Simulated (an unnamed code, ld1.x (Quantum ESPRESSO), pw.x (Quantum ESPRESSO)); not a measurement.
# From atom to crystal: TM potential for beryllium (Be)

ld1.x (Quantum ESPRESSO) 7.5 input, shortened:

```
&input
   title='Be', zed=4., rel=1, dft='PBE', iswitch=3,
   config='[He] 2s2 2p0 3d-2'
 /
 &inputp
   pseudotype=2, tm=.true., lloc=1,
   nlcc=.true., new_core_ps=.true., rcore=1.25
 /
3
2S  1  0   2.00   0.00  2.05  2.05  0.0
3D  3  2  -2.00  -0.10  4.50  4.50  0.0
2P  2  1   0.00   0.00  4.15  4.15  0.0
 &test
   configts(1)='2s2 2p0'
 /
```

Crystal test: diamond Be in pw.x 7.5, no spin, 9³ k-points, Fermi–Dirac smearing 0.01 Ry, cutoffs 50/200 Ry. The reference is all-electron LAPW (unnamed code) with the same functional, mesh and smearing; V0 and B0 come from Birch–Murnaghan fits to the pressures at five volumes. Errors are pseudo minus all-electron; Δ is the rms difference of the E(V) curves that follow from these fits, minima aligned, over ±6 % about the mean V0. Mesh and smearing are coarse, so the numbers serve the comparison and aren't converged zero-temperature values; the lattice is a test structure that the element need not adopt.

| V (Å³/atom) | P all-electron (GPa) | P pseudo (GPa) |
| --- | --- | --- |
| 14.006 | 2.32 | -1.59 |
| 14.374 | 1.04 | -2.78 |
| 14.743 | -0.10 | -3.80 |
| 15.112 | -1.12 | -4.67 |
| 15.480 | -2.04 | -5.40 |

All-electron: a0 = 4.900 Å (V0 = 14.71 Å³/atom), B0 = 43.6 GPa.

Pseudopotential: mean pressure error (GPa): -3.67. The pressure does not cross zero within the volumes sampled, so no fit is given. The largest radius (4.50 bohr) exceeds half the bond length (2.01 bohr), so the spheres overlap, which is one possible source of error among others. This is a poor potential for the solid.

Q: At the middle volume, how do free energy and pressure move when the wave cutoff is lowered (ecutrho kept at four times it)?

A:

```
cutoff (Ry)  shift of F (meV/atom)  shift of P (GPa)
         22                   +9.5             -0.05
         30                   +2.0             -0.09
         40                   +0.2             +0.01
```

Input at the middle volume:

```
&control
  calculation='scf', prefix='x', pseudo_dir='./', outdir='./tmp', tstress=.true., disk_io='none'
/
&system
  ibrav=0, nat=2, ntyp=1, ecutwfc=50, ecutrho=200, nbnd=9,
  occupations='smearing', smearing='fd', degauss=0.01
/
&electrons
  conv_thr=1e-09, mixing_beta=0.4, electron_maxstep=70
/
ATOMIC_SPECIES
Be 1.0 Be.UPF
CELL_PARAMETERS angstrom
  0.00000000 2.45204605 2.45204605
  2.45204605 0.00000000 2.45204605
  2.45204605 2.45204605 0.00000000
ATOMIC_POSITIONS crystal
Be 0.0000 0.0000 0.0000
Be 0.2500 0.2500 0.2500
K_POINTS automatic
9 9 9 0 0 0
```

```bash
pw.x < Be.scf.in > Be.scf.out
```

Lines of the output:

```
Message from routine setup:
     using ibrav=0 with symmetry is DISCOURAGED, use correct ibrav instead
     lattice parameter (alat)  =       6.5530  a.u.
     unit-cell volume          =     198.9814 (a.u.)^3
     number of electrons       =         4.00
     number of Kohn-Sham states=            9
     kinetic-energy cutoff     =      50.0000  Ry
     charge density cutoff     =     200.0000  Ry
     scf convergence threshold =      1.0E-09
     Exchange-correlation= PBE
     number of k points=    35  Fermi-Dirac smearing, width (Ry)=  0.0100
     iteration #  1     ecut=    50.00 Ry     beta= 0.40
     total energy              =      -4.97419373 Ry
     estimated scf accuracy    <       0.00587603 Ry
     iteration #  2     ecut=    50.00 Ry     beta= 0.40
     total energy              =      -4.97461403 Ry
     estimated scf accuracy    <       0.00214386 Ry
     iteration #  3     ecut=    50.00 Ry     beta= 0.40
     total energy              =      -4.97463220 Ry
     estimated scf accuracy    <       0.00000073 Ry
     iteration #  4     ecut=    50.00 Ry     beta= 0.40
     total energy              =      -4.97463258 Ry
     estimated scf accuracy    <       0.00000007 Ry
     iteration #  5     ecut=    50.00 Ry     beta= 0.40
     total energy              =      -4.97463259 Ry
     estimated scf accuracy    <          4.6E-09 Ry
     iteration #  6     ecut=    50.00 Ry     beta= 0.40
     the Fermi energy is     2.2291 ev
!    total energy              =      -4.97463259 Ry
     estimated scf accuracy    <          3.7E-10 Ry
     smearing contrib. (-TS)   =      -0.00422182 Ry
     The total energy is F=E-TS. E is the sum of the following terms:
     one-electron contribution =       2.31154416 Ry
     hartree contribution      =       0.12579434 Ry
     xc contribution           =      -2.75763955 Ry
     ewald contribution        =      -4.65010971 Ry
     convergence has been achieved in   6 iterations
          total   stress  (Ry/bohr**3)                   (kbar)     P=      -37.99
     Message from routine punch:
     Nothing written, as per user request (disk_io='none')
```

The run at the middle volume (35 k-points, 6 iterations) took about 3 s on one core of a shared host (Neoverse-V1, 32 threads, 247 GiB, load 10).
